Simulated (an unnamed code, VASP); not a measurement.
# Two plane-wave programs on ZrS2

```
Zr S
1.0
     1.86972    1.07948    6.02156
    -1.86972    1.07948    6.02156
     0.00000   -2.15896    6.02156
Zr S
1 2
Direct
  0.99989 0.99989 0.99989
  0.41771 0.41771 0.41771
  0.24907 0.24907 0.24907
```

Change from the starting cell: epitaxial_xy strain +4.9%.

Alike in both runs: task single point; functional PBE; k mesh 8 × 8 × 8; occupations fermi-dirac, width 0.02 eV; no spin polarisation.

|  | VASP | unnamed code |
| --- | --- | --- |
| version | VASP 6.6.1 | unnamed code |
| potentials or method | VASP PAW PBE potentials, release 64 (Zr_sv, S) | plane waves, PAW |
| plane-wave cutoff (eV) | 520 | 420 |
| valence electrons in the cell | 24 | 24 |

```tsv
	VASP	unnamed code	unnamed code less VASP
pressure (GPa)	-4.2	-4.1	+0.05
largest component of the traceless stress (GPa)	5.61	5.60	-0.010
rms of the force components (eV/Å)	0.004	0.004	+0.0007
```

Atom by atom the forces differ by 0.001 eV/Å (rms over components). The functional is the same, so the differences come from potentials, cutoffs and numerics.

Run times:

|  | VASP | unnamed code |
| --- | --- | --- |
| wall time | not given | 3 s |
| run on | 1 core | 4 threads |
| processor | AMD EPYC 9R45 (Zen 5) | not recorded |
| launch command | `mpirun -np 1 vasp_std > vasp.out` | `dft run input.yaml --threads 4 --pin off --max-ram 3686MiB --backend cpu --events-out ev --progress --plain --runs-dir out` |

Each time is that of a single run on a host shared with other jobs, which can slow it. A time includes anything else that the run computed. The unnamed code was a development build. These times show the scale of the cost.
